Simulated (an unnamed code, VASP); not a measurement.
# TiSe: VASP beside the unnamed code

INCAR

```
PREC = Accurate ; ENCUT = 520
EDIFF = 1E-7 ; ISMEAR = 0
SIGMA = 0.05 ; LREAL = F
LASPH = T ; NELM = 100
ALGO = Normal ; ISIF = 2
LWAVE = F ; LCHARG = F
ISPIN = 2 ; MAGMOM = 1 0
LORBIT = 11 ; NUPDOWN = 3
LMAXMIX = 4 ; LDAU = T
LDAUTYPE = 2 ; LDAUL = 2 -1
LDAUU = 2 0 ; LDAUJ = 0 0
LDAUPRINT = 1 ; GGA = PS
NBANDS = 20
```

KPOINTS

```
regular mesh
0
Gamma
  5 5 5
```

Contents of POSCAR:

```
TiSe
1.0
    0.0000000000      3.1030036500      3.1030036500
    3.1030036500      0.0000000000      3.1030036500
    3.1030036500      3.1030036500      0.0000000000
Ti Se
1 1
Direct
    0.0000000000      0.0000000000      0.0000000000
    0.2500000000      0.2500000000      0.2500000000
```

Contents of input.yaml:

```yaml
crystal:
  lattice:
    - [0.0, 3.10300365, 3.10300365]
    - [3.10300365, 0.0, 3.10300365]
    - [3.10300365, 3.10300365, 0.0]
  atoms:
    - { symbol: Ti, position: [0.0, 0.0, 0.0], spin: 3.0 }
    - { symbol: Se, position: [0.25, 0.25, 0.25] }
hamiltonian:
  xc: pbesol
  pseudopotentials: { kind: paw }
  hubbard: { sites: [{ species: Ti, l: d, u_eff: 2.0 }] }
magnetization:
  spin_polarized: true
  initial_magnetization: 3.0
  spin_locking: { lock_magnetization: hard }
kpoints:
  mp_grid: { grid: [5, 5, 5] }
scf:
  occupations: { method: gaussian, width: 0.05 }
output:
  forces: true
  stress: true
  eigenvalues: true
```

The cell comes from a database or a generator and needn't be the stable form of this composition.

Alike in both runs: task single point; functional PBEsol; k mesh 5 × 5 × 5; occupations gaussian, width 0.05 eV; collinear spin, ferromagnetic start; fixed moment 3 μB; Hubbard terms Ti d U = 2 eV.

|  | VASP | unnamed code |
| --- | --- | --- |
| version | VASP 6.6.1 | unnamed code |
| potentials or method | VASP PAW PBE potentials, release 64 (Ti_sv, Se) | unnamed-code PAW |
| plane-wave cutoff (eV) | 520 | 420 |
| valence electrons in the cell | 18 | 28 |

The unnamed code gave:

```
gap on the k mesh at the Fermi level (eV)                     : none
pressure (GPa)                                                : -3.1
net moment per atom (μB)                                      : 1.50
size of the moment on the site where the two differ most (μB) : 1.86
```

**Question.** Which values does VASP return?

**Answer.** gap on the k mesh at the Fermi level (eV): none; pressure (GPa): -3.6; net moment per atom (μB): 1.50; size of the moment on the site where the two differ most (μB): 1.89.

Site moments also hang on the region over which each program counts them. The programs project onto different local orbitals, so the same U acts differently. A gap of «none» marks a metal or a gap that the smearing closes. The two sets of potentials don't hold the same shells in valence.

Caveats: the total moment is fixed, so each spin has its own Fermi level; the moment is held away from its start (VASP); the PAW data sets were made with another functional, which shifts forces and pressure a little (VASP); the magnetic or orbital state may not be the lowest (unnamed code); the PAW data sets come from PBE, with cores solved anew for the run's functional, which leaves a small shift of forces and pressure (unnamed code); the thresholds are loose for stress (unnamed code). The state reached can hang on the start; a lower one may exist.

Cost of the runs:

|  | VASP | unnamed code |
| --- | --- | --- |
| wall time | not given | 3.8 s |
| run on | 1 core | 2 threads |
| processor | AMD EPYC 9R45 (Zen 5) | Arm Neoverse V1 |
| launch command | `mpirun -np 1 vasp_std > vasp.out` | `dft run input.yaml --threads 2 --pin off --max-ram 5632MiB --backend cpu --events-out ev --progress --plain --runs-dir out` |

Each time is that of a single run on a shared host, so it is rough. A run may also have computed things that aren't shown. The unnamed code was a development build. These times show the scale of the cost.
